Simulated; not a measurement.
AgAu:

```
Ag Au
1.0
     2.91800    0.00000    0.00000
     0.00000    2.91800    0.00000
     0.00000    0.00000    4.18952
Ag Au
1 1
Cartesian
  0.0000 0.0000 0.0000
  1.4590 1.4590 2.0948
```

The cell was built by a generator and needn't be a form met in nature.

```yaml
Program: an electronic-structure code
Task: relaxation of cell and atoms
Functional: r2SCAN
Dispersion: rVV10
Potentials_or_basis: built-in PAW
Cutoff: "500 eV (not typed: the program's choice for these potentials)"
k_mesh: 9 × 9 × 6
Occupations: fermi-dirac, width 0.05 eV
Spin: no spin polarisation
```

At the start: volume 17.84 Å³/atom.

Q: Where does the relaxation end?

A: It ends after 5 steps and the volume is 17.05 Å³/atom (-4.4 %); space group P4/mmm (No. 123, to 0.05 Å).

Step by step:
```tsv
step	energy change (eV)	largest force (eV/Å)	volume (Å³)
1	0.0000	0.0000	35.67
2	-0.0297	0.0000	34.34
3	-0.0308	0.0000	34.09
4	-0.0309	0.0000	34.09
5	-0.0301	0.0000	34.09
```

Final structure:
```
Ag Au
1.0
     2.86273    0.00000    0.00000
     0.00000    2.86273    0.00000
     0.00000    0.00000    4.15989
Ag Au
1 1
Direct
  0.00000 0.00000 0.00000
  0.50000 0.50000 0.50000
```

Caveat: the plane-wave basis is chosen anew once the cell has moved, so the energies of steps on either side of that aren't comparable; pairwise dispersion overbinds metals, which lowers pressure and volume; the PAW data sets come from PBE, with cores solved anew for the run's functional, which leaves a small shift of forces and pressure.

The run behind this (2 atoms in its input) needed 19 s on 2 threads of Intel Xeon Platinum 8488C (Sapphire Rapids), with a peak memory of 0.55 GiB. Launch command: `dft run input.yaml --threads 2 --pin off --max-ram 5632MiB --backend cpu --events-out ev --progress --plain --runs-dir out`. The host was shared, so the time is rough. The program was a development build.
